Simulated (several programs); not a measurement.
# Many methods on one cell: Na3Bi (BiF3 type)

Na3Bi built on the BiF3 prototype, relaxed with r2SCAN in the unnamed code, was computed with several methods. Space group Fm-3m (No. 225), cubic; a = 7.604 Å in the conventional setting, 27.48 Å³ an atom. Around Na lie 4 Na at 3.29 Å and 4 Bi at 3.29 Å; around Na lie 8 Na at 3.29 Å and 6 Bi at 3.80 Å; around Bi lie 14 Na at 3.29–3.80 Å. No spin polarisation. The prototype was imposed, so other structures may be more stable.

```
Na Bi
1.0
     0.00000    3.80187    3.80187
     3.80187    0.00000    3.80187
     3.80187    3.80187    0.00000
Na Bi
3 1
Direct
  0.25000 0.25000 0.25000
  0.75000 0.75000 0.75000
  0.50000 0.50000 0.50000
  0.00000 0.00000 0.00000
```

Gaps and times are for a single point on this cell; volume and bulk modulus come from each method's own relaxation or energy curve at fixed shape. Times are rough, from shared hosts (Arm Neoverse V1), and each method has its own mesh and cell size. PM7 (MOPAC), GFN1-xTB (tblite), GFN2-xTB (tblite) treat a cluster of cells at its zone centre, which samples few k points: where these miss a band edge, the gap comes out too large for that reason alone. Gaps from k meshes are read at a limited set of points (mesh, symmetry points, PBE's band edges), so each method's own least gap may be somewhat smaller. xTB and the PM methods were fitted mostly to molecules, and can miss a solid's gap by electronvolts. Minimal bases can be far off for gaps. Times of the plane-wave rungs are withheld (a dash), since they come from other jobs, hosts and meshes; the meshes of hybrids and Hartree-Fock don't converge their gaps to the digits shown. d marks a direct gap, i an indirect one (no mark: not told apart), a dash a value that wasn't computed or didn't pass its checks.

```csv
method,kind,gap (eV),own volume (Å³/atom),bulk modulus (GPa),atoms computed,processor time
PBEsol,semilocal,–,27.42,–,4,–
"light PBE (260 eV, its own mesh)",light plane-wave,0,–,–,4,0.88 s
PBE,semilocal,0,28.47,19,4,–
LDA,semilocal,0,25.80,–,4,–
GFN1-xTB (tblite),tight binding,0.19,–,–,cluster,–
GFN2-xTB (tblite),tight binding,0,–,–,cluster,–
r2SCAN,semilocal,0.25 d,27.48,21,4,–
PBE/SZV (CP2K),small basis,overlap 0.60,–,–,4,–
PBE+SOC,semilocal,0,–,–,4,–
PBE/single zeta (GPAW),small basis,0,–,–,4,–
PBE/DZVP (CP2K),small basis,0,–,–,4,–
PBE0,hybrid,0.67 d,–,–,4,–
PM7 (MOPAC),semi-empirical,4.30,–,–,cluster,–
HSE06,hybrid,0.13 d,27.68,–,4,–
```

Against HSE06 (0.13 eV) and with closed or daggered gaps left aside, the nearest gap at the points sampled is that of GFN1-xTB (tblite) (+0.06 eV) and the farthest that of PM7 (MOPAC) (+4.17 eV). HSE06 is only a yardstick of convenience, and nearness to it can be luck.

Volumes against r2SCAN's: PBEsol -0.2 %, PBE +3.6 %, LDA -6.1 %, HSE06 +0.7 %.

With PBE the bands overlap or touch, or nearly. Semilocal functionals can close a real gap, so this doesn't show a metal; small gaps of other methods may in turn close between the points read or with spin-orbit coupling, and the solid may be a semimetal.

Only the rows marked +SOC include spin-orbit coupling.
